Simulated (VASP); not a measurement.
# InGaAs2: relaxation of cell and atoms with PBEsol

Crystal: InGaAs2.

```
CELL_PARAMETERS angstrom
-5.88266 5.88266 0.00000
-5.88449 -0.00184 5.87400
0.00184 5.88449 5.87400
ATOMIC_POSITIONS crystal
In 0.99927 0.00073 0.00073
In 0.49927 0.00073 0.00073
In 0.00005 0.49891 0.00098
In 0.50005 0.00098 0.49891
Ga 0.00016 0.99995 0.49972
Ga 0.50016 0.49972 0.99995
Ga 0.99986 0.50014 0.50014
Ga 0.49986 0.50014 0.50014
As 0.88481 0.86525 0.38486
As 0.36508 0.86525 0.38486
As 0.87047 0.37027 0.38880
As 0.88030 0.88013 0.85928
As 0.37047 0.38880 0.37027
As 0.38030 0.85928 0.88013
As 0.86508 0.38486 0.86525
As 0.38481 0.38486 0.86525
```

The cell was built by a generator and needn't be a form met in nature.

- Program: VASP 6.6.1
- Task: relaxation of cell and atoms
- Functional: PBEsol
- Potentials or basis: VASP PAW PBE potentials, release 64 (In_d, Ga_d, As)
- Cutoff: 600 eV
- k mesh: 6 × 6 × 6
- Occupations: gaussian, width 0.03 eV
- Spin: no spin polarisation
- Further INCAR settings: ALGO = Normal; EDIFF = 1e-07; IBRION = 2; EDIFFG = -0.005; NSW = 90; ISIF = 3

The relaxed volume is 25.43 Å³/atom and the relaxed cell is a = 8.318 Å, b = 8.315 Å, c = 8.315 Å, α = 60.10°, β = 59.99°, γ = 59.99°. The space group after relaxing (to 0.05 Å) is Ima2 (No. 46), the energy gained by relaxing is 0.0 meV/atom and the ionic steps are 4. The pressure after relaxing is 0.0 GPa. The largest force after relaxing is 0.003 eV/Å. The band gap on the k mesh is 0.02 eV, direct.

Forces on the atoms (eV/Å):
```
In   0.000  0.000  0.002
In   0.000  0.000  0.002
In   0.000  0.000  0.003
In   0.000  0.000  0.003
Ga   0.000  0.000  0.000
Ga   0.000  0.000  0.000
Ga   0.000  0.000  0.000
Ga   0.000  0.000  0.000
As   0.001  0.000 -0.001
As   0.000  0.001 -0.001
As   0.000  0.000 -0.001
As  -0.001 -0.001 -0.002
As   0.000  0.000 -0.001
As   0.001  0.001 -0.002
As  -0.001  0.000 -0.001
As   0.000 -0.001 -0.001
```

Final structure:
```
CELL_PARAMETERS angstrom
-5.88176 5.88176 0.00000
-5.88521 -0.00345 5.87365
0.00345 5.88521 5.87365
ATOMIC_POSITIONS crystal
In 0.99930 0.00070 0.00070
In 0.49930 0.00070 0.00070
In 0.00003 0.49896 0.00097
In 0.50003 0.00097 0.49896
Ga 0.00015 0.00000 0.49969
Ga 0.50015 0.49969 0.00000
Ga 0.99988 0.50012 0.50012
Ga 0.49988 0.50012 0.50012
As 0.88477 0.86520 0.38493
As 0.36510 0.86520 0.38493
As 0.87044 0.37027 0.38884
As 0.88031 0.88010 0.85927
As 0.37044 0.38884 0.37027
As 0.38031 0.85927 0.88010
As 0.86510 0.38493 0.86520
As 0.38477 0.38493 0.86520
```

Levels at points of the mesh, in eV from the valence-band top:
| k point | band 70 | band 71 | band 72 | band 73 | band 74 | band 75 |
| --- | --- | --- | --- | --- | --- | --- |
| (0.00, 0.00, 0.00) | -0.25 | -0.08 | 0.00 | 0.02 | 0.58 | 0.78 |
| (0.50, 0.00, 0.00) | -0.65 | -0.56 | -0.56 | 1.09 | 1.09 | 2.01 |
| (0.00, 0.50, 0.00) | -0.75 | -0.47 | -0.46 | 0.83 | 1.40 | 1.90 |
| (0.50, 0.50, 0.00) | -1.16 | -1.02 | -0.86 | 1.84 | 1.89 | 2.32 |
| (0.00, 0.50, 0.50) | -1.13 | -1.13 | -0.89 | 1.83 | 2.02 | 2.50 |

Wall time 43 min on 4 MPI ranks on Intel(R) Xeon(R) Platinum 8488C (Sapphire Rapids) (shared host), peak memory 1.8 GiB a rank.

Caveat: the PAW data sets were made with another functional, which shifts forces and pressure a little; spin-orbit coupling is left out, which moves the levels of the heavy elements. PBEsol gaps usually lie below the measured ones, often by a third to a half.
